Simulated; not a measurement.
Method: DFT PBE, scalar-relativistic, plane waves, PAW. Plane waves to 420 eV, a 12×12×14 mesh through Γ for the 3-atom cell and 0.10 eV Gaussian smearing; no spin polarisation.

Formation energies are uncorrected and count from the elements' standard states at the same level.

Task: Find a candidate trigonal metal that holds Hg and 1 more element, with a formation energy near −0.23 eV/atom and a density near 10.15 g/cm³, in a cell of 3 atoms.

Result: LiHg₂, space group P-3m1 (No. 164). Around Li lie 6 Hg at 3.04 Å, 2 Li at 3.26 Å and 6 Hg at 3.50 Å; Hg is surrounded by 3 Hg at 2.96 Å, 3 Li at 3.04 Å, 2 Hg at 3.26 Å, 3 Li at 3.50 Å and 3 Hg at 3.65 Å.

```cif
data_structure
_symmetry_space_group_name_H-M 'P-3m1'
_symmetry_Int_Tables_number 164
_cell_length_a 4.8656
_cell_length_b 4.8656
_cell_length_c 3.2555
_cell_angle_alpha 90.000
_cell_angle_beta 90.000
_cell_angle_gamma 120.000
_cell_volume 66.74
loop_
_atom_site_label
_atom_site_type_symbol
_atom_site_symmetry_multiplicity
_atom_site_Wyckoff_symbol
_atom_site_fract_x
_atom_site_fract_y
_atom_site_fract_z
_atom_site_occupancy
Li1 Li 1 a 0.00000 0.00000 0.00000 1
Hg1 Hg 2 d 0.66667 0.33333 0.64100 1
```

The volume per atom is 22.25 Å³. The density is 10.15 g/cm³. The energy over the elements is −0.23 eV/atom and the gap on the 12×12×14 mesh of the 3-atom cell is 0 eV (a metal).

The cell was found from a structure generator's guess, not taken from experiment. The answer needn't be unique; the calculation gave this one.

Spin–orbit coupling, which can matter for Hg, is left out. A structure relaxed within its symmetry needn't be a true minimum.

Wall-clock times with 3 atoms in the input, where recorded: PBE single point, 1.2 s; PBE cell relaxation, 18 s. They ran on one thread of Intel Xeon 6975P-C (Granite Rapids). Launch command: `dft run input.yaml --threads 1 --pin off --max-ram 3072MiB --backend cpu --events-out ev --progress --plain --runs-dir out`. Each time covers all that its run computed. The hosts were shared with other jobs. The program was a development build.
